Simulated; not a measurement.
Is this TiOF2 structure stable?

It comes from a database structure that was distorted and then relaxed.

Level of theory: DFT PBE, scalar-relativistic, plane waves, PAW. The final run on the 4-atom cell used 420 eV, a Γ-centred 6×6×6 mesh, 0.02 eV smearing and no spin polarisation.

```
Ti O F
1.0
     3.91873    0.00000    0.00000
     0.00000    3.91873    0.00000
     0.00000    0.00000    3.85127
Ti O F
1 1 2
Direct
  0.00000 0.00000 0.95239
  0.00000 0.00000 0.51848
  0.50000 0.00000 0.01456
  0.00000 0.50000 0.01456
```

Formation energies are uncorrected and refer to the elements' standard structures at the same level (F₂, O₂ as molecules).

Question: These tests were run: energy against the elements; phonons on a 2×2×2 q mesh; elastic tensor. What do they show?

Answer:

```json
{"test": "energy against the elements", "result": "−3.222 eV/atom"}
{"test": "phonons on a 2×2×2 q mesh", "result": "no imaginary mode on the mesh"}
{"test": "elastic tensor", "result": "least eigenvalue 26 GPa"}
```

It fails none of these tests. Competing phases weren't compared here.

The run for the phonons used a 6×6×6 k mesh. The run for the elastic tensor used a 6×6×6 k mesh.

Wall times, where recorded: PBE single point (4 atoms), 6 s; PBE cell relaxation (2 runs, 4 atoms), 23 to 42 s each; PBE elastic-constant run (4 atoms), 4.9 min; PBE phonon run, 6.1 min. They ran on one thread of Intel Xeon Platinum 8488C (Sapphire Rapids). The times give a sense of scale, and aren't a controlled comparison. The hosts were shared, and the program was a development build.
